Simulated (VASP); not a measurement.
The system is NdTe.

```
Nd Te
1.0
     0.00000    3.44499    3.44499
     3.44499    0.00000    3.44499
     3.44499    3.44499    0.00000
Nd Te
1 1
Direct
  0.00000 0.00000 0.00000
  0.25000 0.25000 0.25000
```

The cell comes from a database or a generator and needn't be the stable form of this composition.

- Program: VASP 6.6.1
- Task: relaxation of cell and atoms
- Functional: BLYP
- Dispersion: D3
- Potentials or basis: VASP PAW PBE potentials, release 64 (Nd, Te)
- Cutoff: 600 eV
- k mesh: 5 × 5 × 5
- Occupations: fermi-dirac, width 0.05 eV
- Spin: collinear spin, ferromagnetic start
- Starting moments: [3.0, 0.0] μB

At the start: pressure 5.5 GPa; volume 40.88 Å³/atom.

**Question.** Where does the relaxation end?

**Answer.** Over 5 steps the energy falls by 322.2 meV/atom and the volume is 47.85 Å³/atom (+17.0 %); space group F-43m (No. 216, to 0.05 Å); moment 4.00 μB per cell.

Step by step:
```tsv
step	energy change (eV)	largest force (eV/Å)	pressure (GPa)	volume (Å³)
1	0.0000	0.0000	5.55	81.77
2	-0.6308	0.0000	-1.05	99.69
3	-0.6358	0.0000	-0.86	98.86
4	-0.6443	0.0000	-0.05	96.00
5	-0.6444	0.0000	0.00	95.70
```

Final structure:
```cif
data_structure
_symmetry_space_group_name_H-M 'P 1'
_symmetry_Int_Tables_number 1
_cell_length_a 5.1343
_cell_length_b 5.1343
_cell_length_c 5.1343
_cell_angle_alpha 60.000
_cell_angle_beta 60.000
_cell_angle_gamma 60.000
_cell_volume 95.70
loop_
_atom_site_label
_atom_site_type_symbol
_atom_site_fract_x
_atom_site_fract_y
_atom_site_fract_z
_atom_site_occupancy
Nd1 Nd 0.00000 0.00000 0.00000 1
Te1 Te 0.25000 0.25000 0.25000 1
```

Caveat: the magnetic or orbital state may not be the lowest; the electronic state changed during the relaxation; the volume moved by over 15 % at a fixed basis, so the end points are rough; the PAW data sets were made with another functional, which shifts forces and pressure a little; without U or exact exchange the f levels are misplaced, which can close gaps and shift moments and volumes; pairwise dispersion overbinds metals, which lowers pressure and volume.

The BLYP+D3 cell relaxation behind this (2 atoms in its input) needed 5.8 min of wall time on one MPI rank of Intel Xeon Platinum 8488C (Sapphire Rapids). Command: `mpirun -np 1 vasp_std > vasp.out`. The host was shared with other jobs.
